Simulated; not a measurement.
PtS:

```xyz
2
Lattice="0.0000 2.6676 2.6676 2.6676 0.0000 2.6676 2.6676 2.6676 0.0000" Properties=species:S:1:pos:R:3 pbc="T T T"
Pt    2.6676    2.6676    2.6676
S     0.0000    0.0000    0.0000
```

The cell comes from a database or a generator and needn't be the stable form of this composition.

```yaml
Program: an electronic-structure code
Task: relaxation of cell and atoms
Functional: HSE03
Potentials_or_basis: built-in PAW
Cutoff: "420 eV (not typed: the program's choice for these potentials)"
k_mesh: 5 × 5 × 5
Occupations: fermi-dirac, width 0.05 eV
Spin: no spin polarisation
```

At the start: volume 18.98 Å³/atom.

How do energy, volume and symmetry change on relaxing?

It ends after 6 steps and the volume is 15.67 Å³/atom (-17.5 %); space group Fm-3m (No. 225, to 0.05 Å).

The path:
| step | energy change (eV) | largest force (eV/Å) | volume (Å³) |
| --- | --- | --- | --- |
| 1 | 0.0000 | 0.0000 | 37.96 |
| 2 | -0.4653 | 0.0000 | 32.61 |
| 3 | -0.4841 | 0.0000 | 30.75 |
| 4 | -0.4896 | 0.0000 | 31.38 |
| 5 | -0.4897 | 0.0000 | 31.34 |
| 6 | -0.4879 | 0.0000 | 31.34 |

Final structure:
```
Pt S
1.0
     0.00000    2.50231    2.50231
     2.50231    0.00000    2.50231
     2.50231    2.50231    0.00000
Pt S
1 1
Cartesian
  2.5023 2.5023 2.5023
  0.0000 0.0000 0.0000
```

Caveat: the k mesh is coarse (spacing up to 0.41 Å⁻¹), so the values aren't converged, least of all with exact exchange; the volume moved by over 15 %; the plane-wave basis is chosen anew once the cell has moved, so the energies of steps on either side of that aren't comparable; the PAW data sets come from PBE, with cores solved anew for the run's functional, which leaves a small shift of forces and pressure.

Cost: the HSE03 cell relaxation behind this (2 atoms in its input) took 47 s of wall time on one NVIDIA H100 GPU, with 2 threads of AMD EPYC 7R13 (Zen 3). The host was shared with other jobs. The program was a development build.
